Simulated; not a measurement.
A decomposition energy, worked out: Ga3SbAs2

Theory: DFT PBE, scalar-relativistic, plane waves, PAW. All cells share a 420 eV cutoff and Γ-centred k meshes spaced at most about 0.3 Å⁻¹ (about 0.25 or finer for metals, 2π included). No spin polarisation.

Formation energies are uncorrected and refer to the elements' standard structures at the same level.

These are static total energies at zero pressure. For metals, differences of a few meV/atom aren't resolved. Spin–orbit coupling, which can matter for Sb, is left out. The reference form of As is held partly by dispersion forces, which this level lacks.

A trial structure of Ga3SbAs2 (reached from: Sb and As ordered on zinc blende sites; relaxed: space group I-4m2 (No. 119), a = 4.176 Å, c = 17.711 Å) has a formation energy of -0.265 eV/atom. At its composition the lowest mixture among the elements and 8 reference phases computed alike (others may be missing) consists of these:

| phase | source | ΔE_f (eV/atom) |
| --- | --- | --- |
| GaAs (F-43m) | COD | -0.352 |
| GaSb (F-43m) | COD | -0.166 |

Q: Write the balanced decomposition and find its energy per atom, per formula unit and per mole of formula units.

A: Balancing Ga, Sb and As gives Ga3SbAs2 → 2 GaAs + GaSb. The left side holds 6 atoms, and the products take 4/6 (GaAs) and 2/6 (GaSb) of them. The mixture therefore lies at 4/6 × (-0.352) + 2/6 × (-0.166) = -0.290 eV/atom. The reaction energy is -0.290 − (-0.265) = -0.025 eV/atom. Times 6 atoms that is -0.150 eV per Ga3SbAs2, and times 96.485 it is -14 kJ per mole of Ga3SbAs2. Decomposition is downhill, so the trial structure is unstable against this mixture. A margin this small is within the errors of the functional.
